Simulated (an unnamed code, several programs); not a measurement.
MgGeSb2 as one 4-atom ordering (P3m1) on the wurtzite lattice, relaxed with r2SCAN in the unnamed code (plane waves, PAW): the symmetry is P3m1 (No. 156, trigonal); a = 4.454 Å, c = 7.430 Å in the conventional setting, 31.92 Å³ an atom. Around Mg lie 4 Sb at 2.71–2.91 Å; around Ge lie 4 Sb at 2.59–2.79 Å; around Sb lie 3 Ge at 2.79 Å and 1 Mg at 2.91 Å; around Sb lie 1 Ge at 2.59 Å and 3 Mg at 2.71 Å. The cell was then scaled with its shape and fractional coordinates held, which makes it stiffer than a relaxed compression. Note: simulated data, non-magnetic, for a generated structure that need not be the stable one.

```tsv
V (Å³/atom)	E (meV/atom)
30.001	17.05
31.915	0.00
32.873	3.65
33.830	13.81
```

**Question.** Pass a cubic E = c₀ + c₁u + c₂u² + c₃u³, with u = V − 32.155 Å³, through these points.

**Answer.** c₀ = 0.24, c₁ = +1.968, c₂ = 4.046, c₃ = -0.2283 (meV and Å³).

**Question.** Where is the minimum, and what bulk modulus follows?

**Answer.** dE/du = 0 at u = -0.238, so V₀ = 31.92 Å³. B = V₀ d²E/dV² = 31.92 × (2c₂ + 6c₃u) = 31.92 × 8.418 = 269 meV/Å³, and 1 meV/Å³ is 0.16022 GPa: 43 GPa. A third-order Birch-Murnaghan fit to all five points gives 31.91 Å³ and 43 GPa.

**Question.** Predict the energy and the pressure at the withheld volume, 30.958 Å³.

**Answer.** With u = -1.197: E ≈ 4.07 meV and P = −dE/dV ≈ +1.39 GPa. The run gives 4.02 meV and, from its stress, +1.39 GPa.

Run times: 5 of the runs behind this (r2SCAN single point; inputs of 4 atoms) took 8.2 to 9.9 s of wall time each (median 8.9 s), on 2 threads of Arm Neoverse V2. Launch command: `dft run input.yaml --threads 2 --pin off --max-ram 2764MiB --backend cpu --events-out ev --progress --plain --runs-dir out`. The hosts were shared, so the times are rough. The unnamed code was a development build.
